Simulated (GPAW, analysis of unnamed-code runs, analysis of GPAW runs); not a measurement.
# Al-H pair in Si: local vibrational mode against experiment (GPAW)

Subject: Al-H pair in Si. Wanted: its local vibrational mode, in one set-up (PBE, plane waves 500 eV, 64-site cell, measured lattice, k: the zone centre alone). The model is a cell of 64 host atoms with Al put on another atom's site and H put in between. The frequencies come from force constants among the defect atom and its neighbours, with the masses of the isotopes named. The measured lattice removes the functional's error in the volume.

Measured beforehand: Si-H stretch, 1H: 2201 cm⁻¹, by IR absorption (quoted in “Local vibrational modes of impurities in silicon”, 2008, M.D. McCluskey, quoting earlier work (1987)). The runs below try to reproduce this.

Main program and level: GPAW 26.7.0; GPAW plane-wave PAW DFT, PBE; relaxation of all atoms of a defect supercell.

## (1) Starting point

The cell holds 65 atoms: 63 Si, 1 Al and 1 H. Cell: a = 10.862 Å, b = 10.862 Å, c = 10.862 Å, α = 90.0°, β = 90.0°, γ = 90.0°. It derives from Si (space group Fd-3m). Nearest the centre at fractional (0.346, 0.346, 0.346): H65 at 0.53 Å, Al8 at 1.01 Å, Si4 at 2.04 Å, Si49 at 2.58 Å, Si42 at 2.58 Å, Si27 at 2.60 Å, Si6 at 3.40 Å, Si5 at 3.42 Å.

The host's primitive cell comes from a first run (GPAW plane-wave PAW DFT, PBE; relaxation of all atoms of a defect-free cell): vectors of 3.840, 3.840 and 3.840 Å. That is 20.02 Å³ an atom. The supercell is built on it.

## (2) Relaxation, charge 0

Every later number rests on the structure around the defect, so the atoms are relaxed at the host's lattice first.

File run.py:

```python
import numpy as np
from ase.io import read, write
from ase.parallel import parprint, world
from gpaw import GPAW, PW
from ase.optimize import BFGS

atoms = read('POSCAR')
calc = GPAW(mode=PW(500),
            xc='PBE',
            kpts={'size': (1, 1, 1), 'gamma': True},
            occupations={'name': 'fermi-dirac', 'width': 0.01},
            nbands=136,
            convergence={'density': 1e-05, 'forces': 0.001},
            maxiter=150,
            symmetry='off',
            txt='gpaw.txt')
atoms.calc = calc
opt = BFGS(atoms, trajectory='relax.traj', logfile='-')
done = opt.run(fmax=0.01, steps=80)
parprint('Converged:', done)
energy = atoms.get_potential_energy()
forces = atoms.get_forces()
parprint(f'Energy: {energy:.6f} eV, largest force {np.linalg.norm(forces, axis=1).max():.4f} eV/A')
calc.write('gs.gpw')
write('final.xyz', atoms)
for s in range(calc.get_number_of_spins()):
    parprint('Levels (eV), spin', s, calc.get_eigenvalues(kpt=0, spin=s)[-16:].round(3))
```

File POSCAR:

```
Si Al Si H 
 1.0000000000000000
    10.8619199999999996    0.0000000000000000    0.0000000000000000
     0.0000000000000000   10.8619199999999996    0.0000000000000000
     0.0000000000000000    0.0000000000000000   10.8619199999999996
 Si  Al  Si  H  
   7   1  56   1
Direct
  0.0014674581035097  0.0000436340925104  0.2488886807834438
 -0.0006804407717756  0.2517048584774135  0.0001443105982571
  0.2495042644561412 -0.0015534854568723  0.0008551589480991
  0.2377229960738238  0.2358751816693622  0.2380069674714300
  0.1241513829937329  0.1246628357097632  0.3765989174583874
  0.1257621178648719  0.3766193041961955  0.1245671052080475
  0.3735682673296422  0.1240075113749672  0.1244037823296116
  0.3992314113356454  0.4004367241489264  0.3979248597242744
 -0.0010813996331573  0.0014565836530138  0.7503151293636793
 -0.0012410638468873  0.2486445713027403  0.5001137593744128
  0.2496628459309015 -0.0016418972649059  0.5007621470500222
  0.2514403507523051  0.2511468295818247  0.7500232215688202
  0.1244766978489988  0.1262981182726563  0.8738035839228654
  0.1246749707147954  0.3767813977732378  0.6246663151817426
  0.3744283295277743  0.1267170527294615  0.6253395444243490
  0.3737402953264462  0.3736570609694024  0.8749948506119724
  0.0007788660632756  0.4983788374353620  0.2503944200998513
 -0.0009218104598853  0.7513106580887288  0.0009070879070788
  0.2499304399967335  0.5011052502774710  0.0014710373383326
  0.2491405925833354  0.7512917837518659  0.2509915045392077
  0.1248156978187134  0.6233735524167369  0.3741567511722254
  0.1259851191004813  0.8737821969892016  0.1240320827486661
  0.3742448107792877  0.6235680281776738  0.1258772192209798
  0.3757623015038189  0.8757464028336359  0.3765007154453421
  0.0012091208822858  0.4988350903837989  0.7507558967513989
  0.0002887704534269  0.7491152218668258  0.5015887564007604
  0.2483128882018912  0.5005644495114567  0.5004747822136212
  0.2509586583587393  0.7510477690212612  0.7488280265148151
  0.1237353257242701  0.6250184871275436  0.8736618576969937
  0.1253853597850385  0.8767242544311886  0.6244815290622664
  0.3761654484977598  0.6247737203962933  0.6235925572975469
  0.3736592430826368  0.8743500306738555  0.8739182059418322
  0.4989073915749602  0.0001416553605591  0.2485247006374876
  0.5017747759092382  0.2504309456033765  0.0002341452104803
  0.7485645992207768 -0.0011163408029474  0.0002894398648303
  0.7508154646159364  0.2499062061590893  0.2483517925506068
  0.6249655866284217  0.1234145352607255  0.3740643264986938
  0.6245838760322611  0.3742788819188755  0.1266423145792513
  0.8734108467893417  0.1245479405973352  0.1241872257446318
  0.8765167011372628  0.3739811615248579  0.3747720670219813
  0.5006594997023540  0.0006363943437493  0.7484029934243993
  0.5009861310192179  0.2514439467375161  0.4994229982211246
  0.7498291699500054  0.0018048410220281  0.5003220770092633
  0.7484163915478317  0.2492540217918689  0.7505710239958945
  0.6250941653960109  0.1251595733112093  0.8731680510767991
  0.6233229825931538  0.3749696028147884  0.6242403578151928
  0.8765406485179936  0.1249390783720981  0.6239934920169564
  0.8749979621507730  0.3764827006619483  0.8739082297792572
  0.4994286930848545  0.5000383872031764  0.2517500007005747
  0.5005131114087483  0.7515174422235398 -0.0009079941635845
  0.7515076024102785  0.4989825233521921  0.0002867819107973
  0.7482250612076412  0.7503872165622234  0.2496999612725121
  0.6237733945480891  0.6243899178164882  0.3762302871272092
  0.6257048781204246  0.8760543077391479  0.1263348968676238
  0.8738971352804075  0.6262715085978112  0.1257465406329483
  0.8735475617438591  0.8754671169397134  0.3739691787267408
  0.5002219287092851  0.5010568266872842  0.7485086138589514
  0.5008630554936795  0.7511154963010699  0.5011837106224927
  0.7508001375640078  0.4988808282353798  0.4987762344748223
  0.7495905015129022  0.7507029469632017  0.7516518305532539
  0.6256089083008207  0.6258840596407489  0.8735039930302758
  0.6235801684564783  0.8758860931314151  0.6257676489895468
  0.8767835216889462  0.6247905782633895  0.6254068913146843
  0.8751248315479309  0.8732037818779315  0.8746147920519162
  0.3173029678692011  0.3173064172991163  0.3178210883517253
```

Run with:

```
> OMP_NUM_THREADS=1 mpirun -n 4 gpaw python run.py > stdout
```

What it wrote:

```text
__  _  _
 | _ |_)|_||  |
 |__||  | ||/\| - 26.7.0

Input parameters:
  mode=PW(ecut=500.0),
  convergence={'density': 1e-05, 'forces': 0.001},
  kpts=MonkhorstPack(size=(1, 1, 1), gamma=True),
  maxiter=150,
  nbands=136,
  occupations=Occupations(name='fermi-dirac', width=0.01),
  symmetry=Symmetry(point_group=False, time_reversal=False),
  xc=XC(name='PBE')

Diagonalizing LCAO Hamiltonian
Converting LCAO to pw mode
        .--------------------------.
       /|                          |
      / |           Si             |
     /  |        Si            Si  |
    /   |Si           Si           |
   /    |    Si           Si       |
  /     |  Si Si        Si Si      |
 *   Si |      Si Si         Si    |
 |   Sii| Si    Si Sii Si          |
 |     Si        Si Si         Si  |
 |      |  Si  Si        Si Si     |
 |      |Si Sii       Si  Si       |
 |      |  Si  ASi      SiSi  Si   |
 |   Si .------Si-Si-Si----Sii-----.
 |   Si/    H  Si  Si        Si   /
 |    /  Si            Si        /i
 |   / Si  Si       Si          /
 Si /         Si         Si    /
 | /        Si  Si       Si   Si
 |/                          /
 *--------------------------*

Atoms  # Å, Bohr magnetons
|    | symbol |         x |         y |         z |    initial magnetic moments |
|----|--------|-----------|-----------|-----------|-----------------------------|
|  0 |     Si |  0.015939 |  0.000474 |  2.703409 | ( 0.0000,  0.0000,  0.0000) |
|  1 |     Si | -0.007391 |  2.733998 |  0.001567 | ( 0.0000,  0.0000,  0.0000) |
|  2 |     Si |  2.710095 | -0.016874 |  0.009289 | ( 0.0000,  0.0000,  0.0000) |
|  3 |     Si |  2.582128 |  2.562057 |  2.585213 | ( 0.0000,  0.0000,  0.0000) |
|  4 |     Si |  1.348522 |  1.354078 |  4.090587 | ( 0.0000,  0.0000,  0.0000) |
|  5 |     Si |  1.366018 |  4.090809 |  1.353038 | ( 0.0000,  0.0000,  0.0000) |
|  6 |     Si |  4.057669 |  1.346960 |  1.351264 | ( 0.0000,  0.0000,  0.0000) |
|  7 |     Al |  4.336420 |  4.349512 |  4.322228 | ( 0.0000,  0.0000,  0.0000) |
|  8 |     Si | -0.011746 |  0.015821 |  8.149863 | ( 0.0000,  0.0000,  0.0000) |
|  9 |     Si | -0.013480 |  2.700757 |  5.432196 | ( 0.0000,  0.0000,  0.0000) |
| 10 |     Si |  2.711818 | -0.017834 |  5.439238 | ( 0.0000,  0.0000,  0.0000) |
| 11 |     Si |  2.731125 |  2.727937 |  8.146692 | ( 0.0000,  0.0000,  0.0000) |
| 12 |     Si |  1.352056 |  1.371840 |  9.491185 | ( 0.0000,  0.0000,  0.0000) |
| 13 |     Si |  1.354210 |  4.092569 |  6.785076 | ( 0.0000,  0.0000,  0.0000) |
| 14 |     Si |  4.067011 |  1.376390 |  6.792388 | ( 0.0000,  0.0000,  0.0000) |
| 15 |     Si |  4.059537 |  4.058633 |  9.504124 | ( 0.0000,  0.0000,  0.0000) |
| 16 |     Si |  0.008460 |  5.413351 |  2.719764 | ( 0.0000,  0.0000,  0.0000) |
[...]
| 64 |      H |  3.446519 |  3.446557 |  3.452147 | ( 0.0000,  0.0000,  0.0000) |

Unit cell  # Å
| periodic |         x |         y |         z |   lengths |    angles |
|----------|-----------|-----------|-----------|-----------|-----------|
|      yes | 10.861920 |  0.000000 |  0.000000 | 10.861920 | 90.000000 |
|      yes |  0.000000 | 10.861920 |  0.000000 | 10.861920 | 90.000000 |
|      yes |  0.000000 |  0.000000 | 10.861920 | 10.861920 | 90.000000 |

Number of symmetries: 1
Symmetry operations  # r_c * U_cc + t_c -> r_c
|   | kind |            matrix            |
|---|------|------------------------------|
| 0 |  E   |  1, 0, 0,  0, 1, 0,  0, 0, 1 |

BZ-sampling:
  Number of BZ points: 1
  Number of IBZ points: 1

  Monkhorst-Pack size: [1, 1, 1]
  Monkhorst-Pack shift: [0, 0, 0]

K-points  # in reciprocal-cell coordinates
|   |                                coordinates |     weight |
|---|--------------------------------------------|------------|
| 0 | (  0.00000000,   0.00000000,   0.00000000) | 1.00000000 |

Plane wave coefficients: 16266
Cutoff: 500.0 eV

Spin-components: 1 (collinear spins)
Bands:           136
Projectors:      323
Spin-degeneracy: 2
Datatype:        float64

Density:
  Valence electrons: 256.0
  Components: 1
  Grid points: [60 60 60]
  Charge: 0.0  # |e|

Potential:
  Grid points: [60 60 60]

species:
  Si:
    name:    Silicon
    Z:       14.0
    valence: 4
    core:    10
    charge:  0.0  # [|e|]
    compensation charges:
      type: gauss
      rc: 0.33  # [Å]
      lmax: 2
    cutoffs:
      filter: 1.86  # [Å]
      core: 2.06  # [Å]
    projectors
    | kind |    occ | energy [eV] | rcut [Å] |
    |------|--------|-------------|----------|
    |   3s |  2.000 |     -10.812 |    1.058 |
    |   3p |  2.000 |      -4.081 |    1.058 |
    |    s |        |      16.399 |    1.058 |
    |    p |        |      23.130 |    1.058 |
    |    d |        |       0.000 |    1.058 |

    Using partial waves for Si as LCAO basis

  Al:
    name:    Aluminium
    Z:       13.0
    valence: 3
    core:    10
    charge:  0.0  # [|e|]
    compensation charges:
      type: gauss
      rc: 0.34  # [Å]
      lmax: 2
    cutoffs:
      filter: 1.91  # [Å]
      core: 2.36  # [Å]
    projectors
    | kind |    occ | energy [eV] | rcut [Å] |
    |------|--------|-------------|----------|
    |   3s |  2.000 |      -7.753 |    1.085 |
    |   3p |  1.000 |      -2.712 |    1.085 |
    |    s |        |      19.459 |    1.085 |
    |    p |        |      24.499 |    1.085 |
    |    d |        |       0.000 |    1.085 |

    Using partial waves for Al as LCAO basis

  H:
    name:    Hydrogen
    Z:       1.0
    valence: 1
    core:    0
    charge:  0.0  # [|e|]
    compensation charges:
      type: gauss
      rc: 0.15  # [Å]
      lmax: 2
    cutoffs:
      filter: 0.85  # [Å]
      core: 0.53  # [Å]
    projectors
    | kind |    occ | energy [eV] | rcut [Å] |
    |------|--------|-------------|----------|
    |   1s |  1.000 |      -6.494 |    0.476 |
    |    s |        |      20.717 |    0.476 |
    |    p |        |       0.000 |    0.476 |

    Using partial waves for H as LCAO basis

Reference energy: -503455.601191  # eV

eigensolver:
  PPCG
  Converge bands: occupied
  niter=2

density mixing:
  MSR1-Mixer
  Pratt-step length: 0.05
  Maximum mixing coefficient: 0.75
  Old densities: 10
  SVD Regularization: 0.005
  Good broyden scale: 1.0
  Trust region scale: 1.0
  Backstep threshold: 4.0
  History deletion threshold: 6.0
  Fourier metric: weight=20.0, sigma=0.015

occupation numbers:
  Fermi-Dirac:
    width: 0.0100  # eV

poisson solver:
  ecut: 4000.0  # eV

xc functional:
  name: PBE with 2 nearest neighbor stencil

Initialization done in: 3.215 s

convergence criteria:
[...]
|      | Si   ASi      Si Si Si   |
 |      .---------Si-----------Si--.
 |   Si/    H   Si Si        Si   /
 |    /  Si            Si        /
 |   / Si            Si         /
 |  /                          /
 | /        Si           Si   /
 |/                          /
 *--------------------------*

Atoms  # Å, Bohr magnetons
|    | symbol |         x |         y |         z |    initial magnetic moments |
|----|--------|-----------|-----------|-----------|-----------------------------|
[...]
|  7 |     Al |  4.354008 |  4.360924 |  4.354558 | ( 0.0000,  0.0000,  0.0000) |
[...]
| 64 |      H |  3.382244 |  3.364219 |  3.382261 | ( 0.0000,  0.0000,  0.0000) |

Unit cell  # Å
| periodic |         x |         y |         z |   lengths |    angles |
|----------|-----------|-----------|-----------|-----------|-----------|
|      yes | 10.861920 |  0.000000 |  0.000000 | 10.861920 | 90.000000 |
|      yes |  0.000000 | 10.861920 |  0.000000 | 10.861920 | 90.000000 |
|      yes |  0.000000 |  0.000000 | 10.861920 | 10.861920 | 90.000000 |

Initialization done in: 1.458 s

convergence criteria:
- Maximum integral of absolute [dens]ity change: 1e-05 electrons / valence electron
- Maximum change in the atomic [forces] across last 2 cycles: 0.001 eV/Ang OR
Maximum error relative to the maximum force is below inf
- Maximum [total energy] change in last 3 cyles: 0.0005 eV / valence electron
- Maximum integral of absolute [eigenst]ate change: 4e-08 eV^2 / valence electron
maximum number of iterations: 150

SCF iterations
|iter     | |      energy | eigst |  dens |force |
|---------|-|-------------|-------|-------|------|
|iter:   1| | -338.921440c| -6.34 |       |      |
|iter:   2| | -338.921438c| -7.94c| -4.12 |      |
|iter:   3| | -338.921433c| -7.39 | -4.17 |      |
|iter:   4| | -338.921433c| -7.76c| -4.54 |      |
|iter:   5| | -338.921433c| -8.02c| -4.81 |      |
|iter:   6| | -338.921433c| -8.58c| -5.08c|-2.20 |
|iter:   7| | -338.921433c| -9.07c| -5.50c|-3.76c|

Converged in 7 steps
SCF loop duration: 17.363 s (2.480 s/step)
Energy contributions relative to reference atoms: (reference = -503455.601191)

Energy contributions:
  Kinetic:         549.579545
  Coulomb:        -469.570553
  Zero:             -0.799236
  External:          0.000000
  Xc:             -418.131189
  Entropy:          -0.000000
  Spinorbit:         0.000000
  ----------------------------
  Free energy:    -338.921433
  Extrapolated:   -338.921433

dipole moment: (185.834562, 92.169900, 185.939951)  # |e|*Ang

Fermi level: 5.661
Eigenvalues  # (at kpt = [0.000, 0.000, 0.000])
| band index |      eig [eV] | occ [0-2] |
|------------|---------------|-----------|
[...]
|        ... |               |           |
[...]
Gap: 0.539 eV
Transition (v -> c):
  (s=0, k=0, n=127, [0.00, 0.00, 0.00]) -> (s=0, k=0, n=128, [0.00, 0.00, 0.00])
No difference between direct/indirect transitions

Forces  # eV/Ang
|        x |        y |        z |
|----------|----------|----------|
[...]
.------Si------------------.
       /|                          |
      / |        Si Si         SiSi|
     /  |            Si            |
    /   |SiSi         Si Si        |
   /    |    Si Si         Si Si   |
  /     |  Si Sii       Si Si      |
 *      |      Si Si Si     Si Si  |
 |   Si | Si       Sii Si    Si  Si|
 |     Si        Si  Si        Si  |
 |      |  Si         Si Si Si     Si
 |      |Si Sii       Si SiSi      |
 |      | Si   ASi      Si Si Si   |
 |      .---------Si-----------Si--.
 |   Si/    H   Si Si        Si   /
 |    /  Si            Si        /
 |   / Si            Si         /
 |  /                          /
 | /        Si           Si   /
 |/                          /
 *--------------------------*

Atoms  # Å, Bohr magnetons
|    | symbol |         x |         y |         z |    initial magnetic moments |
|----|--------|-----------|-----------|-----------|-----------------------------|
[...]
|  7 |     Al |  4.353885 |  4.360624 |  4.354323 | ( 0.0000,  0.0000,  0.0000) |
[...]
| 56 |     Si |  5.429485 |  5.432353 |  8.137991 | ( 0.0000,  0.0000,  0.0000) |
| 57 |     Si |  5.430149 |  8.139637 |  5.430993 | ( 0.0000,  0.0000,  0.0000) |
| 58 |     Si |  8.138239 |  5.432268 |  5.430802 | ( 0.0000,  0.0000,  0.0000) |
| 59 |     Si |  8.146408 |  8.147982 |  8.146178 | ( 0.0000,  0.0000,  0.0000) |
| 60 |     Si |  6.785149 |  6.788375 |  9.498999 | ( 0.0000,  0.0000,  0.0000) |
| 61 |     Si |  6.785839 |  9.501298 |  6.786462 | ( 0.0000,  0.0000,  0.0000) |
| 62 |     Si |  9.499993 |  6.788639 |  6.785578 | ( 0.0000,  0.0000,  0.0000) |
| 63 |     Si |  9.505045 |  9.506530 |  9.505052 | ( 0.0000,  0.0000,  0.0000) |
| 64 |      H |  3.382248 |  3.363482 |  3.382209 | ( 0.0000,  0.0000,  0.0000) |

Unit cell  # Å
| periodic |         x |         y |         z |   lengths |    angles |
|----------|-----------|-----------|-----------|-----------|-----------|
|      yes | 10.861920 |  0.000000 |  0.000000 | 10.861920 | 90.000000 |
|      yes |  0.000000 | 10.861920 |  0.000000 | 10.861920 | 90.000000 |
|      yes |  0.000000 |  0.000000 | 10.861920 | 10.861920 | 90.000000 |

Initialization done in: 1.401 s

convergence criteria:
- Maximum integral of absolute [dens]ity change: 1e-05 electrons / valence electron
- Maximum change in the atomic [forces] across last 2 cycles: 0.001 eV/Ang OR
Maximum error relative to the maximum force is below inf
- Maximum [total energy] change in last 3 cyles: 0.0005 eV / valence electron
- Maximum integral of absolute [eigenst]ate change: 4e-08 eV^2 / valence electron
maximum number of iterations: 150

SCF iterations
|iter     | |      energy | eigst |  dens |force |
|---------|-|-------------|-------|-------|------|
|iter:   1| | -338.921467c| -6.50 |       |      |
|iter:   2| | -338.921466c| -8.12c| -4.21 |      |
|iter:   3| | -338.921462c| -7.31 | -4.26 |      |
|iter:   4| | -338.921461c| -7.52c| -4.63 |      |
|iter:   5| | -338.921461c| -7.77c| -4.86 |      |
|iter:   6| | -338.921461c| -8.55c| -5.15c|-1.98 |
|iter:   7| | -338.921461c| -8.92c| -5.52c|-3.68c|

Converged in 7 steps
SCF loop duration: 16.613 s (2.373 s/step)
Energy contributions relative to reference atoms: (reference = -503455.601191)

Energy contributions:
  Kinetic:         549.588470
  Coulomb:        -469.577285
  Zero:             -0.799241
  External:          0.000000
  Xc:             -418.133405
  Entropy:          -0.000000
  Spinorbit:         0.000000
  ----------------------------
  Free energy:    -338.921461
  Extrapolated:   -338.921461

dipole moment: (185.826231, 92.169690, 185.933319)  # |e|*Ang

Fermi level: 5.661
Eigenvalues  # (at kpt = [0.000, 0.000, 0.000])
| band index |      eig [eV] | occ [0-2] |
|------------|---------------|-----------|
[...]
|        ... |               |           |
[...]
|        128 |         5.947 |     0.000 |
|        129 |         5.969 |     0.000 |
|        130 |         6.053 |     0.000 |
|        131 |         6.053 |     0.000 |
|        132 |         6.076 |     0.000 |
|        133 |         6.076 |     0.000 |
|        134 |         6.381 |     0.000 |
|        135 |         6.443 |     0.000 |

Gap: 0.539 eV
Transition (v -> c):
  (s=0, k=0, n=127, [0.00, 0.00, 0.00]) -> (s=0, k=0, n=128, [0.00, 0.00, 0.00])
No difference between direct/indirect transitions

Forces  # eV/Ang
|        x |        y |        z |
|----------|----------|----------|
[...]
|  0.00010 | -0.00177 |  0.00077 |  # Si  57
| -0.00195 |  0.00153 |  0.00105 |  # Si  58
|  0.00363 |  0.00324 |  0.00480 |  # Si  59
|  0.00385 |  0.00403 |  0.00205 |  # Si  60
|  0.00361 |  0.00020 |  0.00249 |  # Si  61
| -0.00116 |  0.00249 |  0.00295 |  # Si  62
| -0.00242 | -0.00110 |  0.00010 |  # Si  63
|  0.00124 | -0.00768 |  0.00069 |  # H   64

# Writing to gs.gpw (mode='')
```

The job ended after 10 min (4 MPI ranks of Arm Neoverse V2, shared host; peak memory 1.7 GiB).

[end of part 1 of 2]

[Logs are printed without paths, hosts, clocks, repeated set-up lines and the standing remarks that a program may print on its own settings, such as how far it seeks lower states.]

[Hosts, paths, dates, database ids (printed as entryN), source tags and the programs' standing remarks are cut or masked in the printed files.]

[For some hosts the program warned that the k-mesh of the response run may be too coarse for force constants and the static dielectric constant; such warnings are not shown here.]
